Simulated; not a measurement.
# Notes on Ag$_{3}$Sn

```xyz
8
Lattice="6.0139 0.0000 0.0000 0.0000 4.8694 0.0000 0.0000 0.0000 5.2609" Properties=species:S:1:pos:R:3 pbc="T T T"
Ag    1.5035    0.0000    4.3824
Ag    4.5104    0.0000    4.3824
Ag    4.5104    2.4347    0.8786
Ag    1.5035    2.4347    0.8786
Sn    0.0000    0.0000    1.7519
Sn    3.0070    2.4347    3.5090
Ag    0.0000    2.4347    3.5090
Ag    3.0070    0.0000    1.7519
```

Single point with PBE, no spin polarisation. Cutoff 420 eV, PAW datasets, 6×7×7 Γ-centred k mesh, fermi-dirac filling (width 0.0264 eV).

Task: Give the Bader charges.

Result: Bader charges in e: Ag -0.11, Sn +0.34. In the mean Sn gives up most and Ag takes most.

Task: What is the formation energy?

Result: -0.02 eV an atom against the elements' usual phases (free molecules for gases, crystals otherwise, with no correction for O₂ or N₂), too near zero to call. Relaxing would lower it.

Task: What happens at the Fermi level?

Result: It is a metal, with about 2.3 states/eV a cell as the mean within 0.25 eV of the Fermi level, mostly Sn p (49 %), Ag s (18 %) and Ag d (14 %).

Task: Where is the largest force?

Result: The largest is on Ag7 (and as large on other atoms): 0.17 eV/Å, components (0.00, 0.00, 0.17). It makes 73° with the line to a nearest neighbour, Ag1 at 2.99 Å.

Origin: a known structure type with other elements, at an estimated volume, so it need not be a known compound.

Time and hardware: the run behind this (8 atoms in its input) took 47 s on one thread (processor not recorded). The program was a development build.
